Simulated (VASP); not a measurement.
## ZrS₂ (fluorite): gaps by functional in VASP

```xyz
3
Lattice="0.0000 3.1284 3.1284 3.1284 0.0000 3.1284 3.1284 3.1284 0.0000" Properties=species:S:1:pos:R:3 pbc="T T T"
Zr    0.0000    0.0000    0.0000
S     1.5642    1.5642    1.5642
S     4.6925    4.6925    4.6925
```

All runs share this cell. Band v is the last that the valence electrons fill when counted band by band, and c is the next. A negative gap between them is a band overlap, as in a metal.

| level | gap (eV) | least direct gap (eV) | pressure (GPa) |
| --- | --- | --- | --- |
| PBE | -0.14 | 0.01 | 0.3 |
| r²SCAN | 0.13 | 0.22 | -0.1 |
| LDA | -0.16 | 0.12 | -5.7 |
| PBEsol | -0.15 | 0.07 | -3.4 |
| PBE with spin–orbit coupling | -0.14 | 0.01 | – |

Run times: 5 timed runs behind this (inputs of 3 atoms) took 18 s to 1.9 min of wall time each (median 21 s), on one MPI rank of Intel Xeon 6975P-C. The hosts were shared, so the times are rough.
